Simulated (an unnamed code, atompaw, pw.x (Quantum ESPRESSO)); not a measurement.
# Ta (Z = 73) (bcc): variants of one PAW (atompaw) potential in the solid

```json
{"Element": "Ta", "Generator": "atompaw 4.2.0.5", "Type": "PAW", "Functional": "PBE", "Relativity": "scalar-relativistic", "Frozen core": "[Kr] 4d10 4f14", "Valence charge": "13", "Reference configuration": "5s2 5p6 5d3 6s2 6p0", "Partial waves": "5s (bound): rc 1.40 bohr; 6s (bound): rc 1.95 bohr; 5p (bound): rc 2.20 bohr; 6p (bound, empty): rc 2.90 bohr; 5d (bound): rc 2.90 bohr; 5d channel at 3.95 Ry: rc 2.90 bohr", "Local potential": "troulliermartins scheme with l = 3 at 0 Ry, radius 2.35 bohr", "Core correction": "smooth core density matched at 2.35 bohr", "Augmentation charge": "sinc compensation charge, radius 2.80 bohr; PAW radius 2.90 bohr; waves and projectors: custom rrkj vanderbiltortho"}
```

Crystal test: bcc Ta in pw.x 7.5, no spin, 14³ k-points, Fermi–Dirac smearing 0.01 Ry, cutoffs set for each file from its atomic test. The reference is all-electron LAPW (unnamed code) with the same functional, mesh and smearing; V0 and B0 come from Birch–Murnaghan fits to the pressures at five volumes. Errors are pseudo minus all-electron; Δ is the rms difference of the E(V) curves that follow from these fits, minima aligned, over ±6 % about the mean V0. Mesh and smearing are coarse, so the numbers serve the comparison and aren't converged zero-temperature values; the lattice is a test structure that the element need not adopt.

All-electron: a0 = 3.321 Å (V0 = 18.31 Å³/atom), B0 = 193.2 GPa.

Base: The largest radius (2.90 bohr) exceeds half the bond length (2.71 bohr), so the spheres overlap, which is one possible source of error among others.

1 further variants are left out: they gave no file fit for a test, a broken result, the same result as the base, or pressures whose basis-set error rivals the error shown.

| change | cutoffs (Ry) | pw.x | a0 (Å) | a0 error (%) | B0 error (%) | Δ (meV/atom) | mean pressure error (GPa) |
| --- | --- | --- | --- | --- | --- | --- | --- |
| base | 50/500 | converged | 3.311 | -0.29 | -2.9 | 6.8 | -1.74 |
| wave 5d channel at 3.95 Ry: rc 2.90 bohr becomes 5d channel at -0.15 Ry: rc 2.90 bohr | 50/500 | converged | 3.322 | +0.05 | -3.5 | 1.3 | +0.24 |
| wave 5d channel at 3.95 Ry: rc 2.90 bohr becomes 5d channel at 0.25 Ry: rc 2.90 bohr | 50/500 | failed after 2 of 5 volumes: no self-consistency to 1e-9 Ry within 70 iterations | – | – | – | – | – |
| wave 5d channel at 3.95 Ry: rc 2.90 bohr becomes 5d channel at 2.74 Ry: rc 2.90 bohr | 50/500 | converged | 3.312 | -0.27 | -3.0 | 6.3 | -1.61 |
| wave 5d channel at 3.95 Ry: rc 2.90 bohr becomes 5d channel at 5.35 Ry: rc 2.90 bohr | 50/500 | converged | 3.320 | -0.02 | -3.5 | 0.9 | -0.18 |

Time and hardware: 5 of the runs behind this (atompaw) took 24 to 27 s of wall time each (median 25 s), on one thread of Intel Xeon Platinum 8259CL. Launch command: `atompaw < Ta.input > Ta.log`. The hosts were shared with other jobs.
